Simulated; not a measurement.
**In6As: from a guess to a relaxed structure**

All numbers below come from DFT PBE, scalar-relativistic, plane waves, PAW. Cutoff 420 eV, Gaussian smearing, Γ-centred meshes. Cell and atoms relax first on a coarse mesh, the cell is then made exact in the group found at 0.06 to 0.08 Å, and last on a converged mesh; the steps can't lower the symmetry of their start. No spin polarisation.

Recipe of this trial structure of In6As: species swapped into a database cell of CrF6 (R-3, No. 148), with As on the Cr sites and In on the F sites. Its size is a rough estimate.

```yaml
crystal:
  lattice:
    - [3.11490, 1.79839, 5.66501]
    - [-3.11490, 1.79839, 5.66501]
    - [0.00000, -3.59677, 5.66501]
  atoms:
    - { symbol: In, position: [0.36860, 0.08184, 0.77900] }
    - { symbol: In, position: [0.08184, 0.77900, 0.36860] }
    - { symbol: In, position: [0.22100, 0.63140, 0.91816] }
    - { symbol: In, position: [0.91816, 0.22100, 0.63140] }
    - { symbol: In, position: [0.63140, 0.91816, 0.22100] }
    - { symbol: In, position: [0.77900, 0.36860, 0.08184] }
    - { symbol: As, position: [0.00000, 0.00000, 0.00000] }
```

Formation energies are uncorrected and refer to the elements' standard structures at the same level.

Task: Where does the relaxation end?

Result: The symmetry stays R-3 (No. 148). The volume per atom grows by 0.5 %, from 27.2 to 27.3 Å³. The shortest distance goes from 2.25 Å (In–As) to 2.87 Å (In–As). Conventional cell: a = 6.376 Å, c = 16.311 Å. Around In lie 1 As at 2.87 Å and 5 In at 3.22–3.34 Å; around As lie 6 In at 2.87 Å.

```cif
data_structure
_symmetry_space_group_name_H-M 'R-3:H'
_symmetry_Int_Tables_number 148
_cell_length_a 6.3761
_cell_length_b 6.3761
_cell_length_c 16.3112
_cell_angle_alpha 90.000
_cell_angle_beta 90.000
_cell_angle_gamma 120.000
_cell_volume 574.29
loop_
_atom_site_label
_atom_site_type_symbol
_atom_site_symmetry_multiplicity
_atom_site_Wyckoff_symbol
_atom_site_fract_x
_atom_site_fract_y
_atom_site_fract_z
_atom_site_occupancy
In1 In 18 f 0.05190 0.72681 0.24463 1
As1 As 3 a 0.00000 0.00000 0.00000 1
```

Task: Give its energy and gap.

Result: The energy over the elements is +0.01 eV/atom. The gap on the 6×6×6 mesh of the 7-atom cell is 0 eV (a metal).

The formation energy is too near zero to say whether this cell lies below the elements.

The last run used Gaussian smearing of 0.10 eV. For metals, differences of a few meV/atom aren't resolved. The cell is a metal run without spin; a magnetic state may lie lower. The reference form of As is held partly by dispersion forces, which this level lacks. A later test with randomly moved atoms came back to the same energy, though modes that don't fit the test's cell weren't probed.

Cost: of two of the runs behind this (PBE cell relaxation; inputs of 7 atoms), the shorter needed 54 s of wall time and the longer 4 min, on one thread of Intel Xeon at 2.7 GHz. Launch command: `dft run input.yaml --threads 1 --pin off --max-ram 2560MiB --backend cpu --events-out ev --progress --plain --runs-dir out`. The hosts were shared with other jobs. The program was a development build.
